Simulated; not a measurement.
The calculation used an electronic-structure code, DFT PBE, scalar-relativistic, plane waves, PAW. Several structures of Ga3Mo were relaxed, and the powder pattern of one of them was computed from 10° to 70° in 2θ (λ = 1.5406 Å; lines under 1 % are left out).

Cu Kα1 powder pattern (kinematic, no thermal factors).
```csv
2θ (°),relative intensity
18.64,1
26.43,2
37.66,31
37.79,23
42.43,100
54.41,16
68.24,15
```

Question: Which structure gives it?
A. Space group Pm-3n (No. 223), cubic, a = 5.045 Å. Ga has 2 Ga at 2.52 Å, 4 Mo at 2.82 Å and 8 Ga at 3.09 Å; around Mo lie 12 Ga at 2.82 Å.
B. Space group I4/mmm (No. 139), tetragonal, a = 3.816 Å, c = 8.498 Å. Ga on a site of symmetry -4m2 has 8 Ga at 2.70–2.86 Å and 4 Mo at 2.86 Å; Ga on a site of symmetry 4/mmm is surrounded by 4 Mo at 2.70 Å and 8 Ga at 2.86 Å; around Mo lie 12 Ga at 2.70–2.86 Å.
C. Space group P6_3/mmc (No. 194), hexagonal, a = 5.493 Å, c = 4.773 Å. Around Ga lie 8 Ga at 2.74–2.87 Å and 4 Mo at 2.75–2.86 Å; Mo has 12 Ga at 2.75–2.86 Å.

Answer: C. Its strongest line, at 2θ = 42.43°, has d = λ/(2 sin θ) = 2.129 Å and is the (2 0 1) reflection of the conventional P6_3/mmc cell with a = 5.493 Å, c = 4.773 Å. The others have their strongest lines at 43.9° (A); 39.5° (B).

The cells needn't be stable.
